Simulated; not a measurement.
Polymorphs of TaGe3W2

The calculation used DFT PBE, scalar-relativistic, plane waves, PAW. All cells share a 420 eV cutoff and Γ-centred k meshes spaced at most about 0.3 Å⁻¹ (about 0.25 or finer for metals, 2π included). No spin polarisation.

The zero of energy is the elements' standard structures at the same level; no fitted shifts are applied.

These are static total energies at zero pressure. Larger cells and other orderings weren't all tried, so the list isn't exhaustive. For metals, differences of a few meV/atom aren't resolved. Spin–orbit coupling, which can matter for Ta and W, is left out.

Invented guesses were relaxed alike, and ends that match in structure were merged. ΔE counts from the first row. Coordination counts Ge atoms around Ta and W (those within 1.25 times the shortest such distance or 1.15 times the sum of covalent radii, 1.27 where that leaves under three; a slash parts the counts of unlike sites). The ends were matched against large subsets of the Crystallography Open Database and the Materials Project, so a missing match doesn't prove that a structure is unreported.

```tsv
#	reached from	type and space group	atoms	Å³/atom	coordination	ΔE (meV/atom)	gap on mesh (eV)	in databases
1	a cell proposed by chemical analogy	P6_3/mcm (No. 193)	12	16.3	Ta 6, W 6	0	0.00	no match
2	a cell proposed by chemical analogy	Cmmm (No. 65)	6	19.0	Ta 6, W 6	31	0.00	no match
3	a cell proposed by chemical analogy	P4/mmm (No. 123)	6	16.6	Ta 2, W 5	56	0.00	no match
4	a cell proposed by chemical analogy	Cmcm (No. 63)	12	16.4	Ta 7, W 7	119	0.00	no match
5	a cell proposed by chemical analogy	P4/mmm (No. 123)	6	15.8	Ta 8, W 8	147	0.00	no match
6	Zr2As3S type (P4mm)	P4mm (No. 99)	6	16.8	Ta 4, W 5/8	149	0.00	no match
```

The lowest: Space group P6_3/mcm (No. 193), hexagonal, a = 5.426 Å, c = 7.681 Å. Ta is surrounded by 6 Ge at 2.66 Å and 6 W at 3.13 Å; Ge has 4 W at 2.63 Å, 2 Ta at 2.66 Å and 6 Ge at 3.10–3.19 Å; around W lie 6 Ge at 2.63 Å, 3 W at 3.13 Å and 3 Ta at 3.13 Å. Its energy over the elements is +0.12 eV/atom. The separate elements lie lower, so it is unstable against them. An observed structure of this formula, if there is one, may be missing.

```xyz
12
Lattice="5.4259 0.0000 0.0000 -2.7130 4.6990 0.0000 0.0000 0.0000 7.6811" Properties=species:S:1:pos:R:3 pbc="T T T"
Ta    0.0000    0.0000    3.8405
Ta    0.0000    0.0000    0.0000
Ge    1.8432    0.0000    1.9203
Ge    3.5827    0.0000    5.7608
Ge   -0.9216    1.5962    1.9203
Ge   -1.7914    3.1027    5.7608
Ge    1.7914    3.1027    1.9203
Ge    0.9216    1.5962    5.7608
W     2.7130    1.5663    3.8405
W     0.0000    3.1327    0.0000
W     0.0000    3.1327    3.8405
W     2.7130    1.5663    0.0000
```

The second: Space group Cmmm (No. 65), orthorhombic, a = 5.469 Å, b = 9.531 Å, c = 4.362 Å. Around Ta lie 6 Ge at 2.73 Å and 4 W at 2.75 Å; around Ge on a site of symmetry mmm lie 2 Ta at 2.73 Å and 4 W at 2.75 Å; Ge on a site of symmetry m2m is surrounded by 4 W at 2.68 Å, 2 Ta at 2.73 Å and 3 Ge at 3.11–3.29 Å; W has 6 Ge at 2.68–2.75 Å, 2 W at 2.73 Å and 2 Ta at 2.75 Å. Counting Ge atoms around Ta and W, the first and the second both have Ta 6, W 6. Cells relaxed within their symmetry can be saddle points. Some types were kept out of the candidates beforehand, so the set may lack a known form.
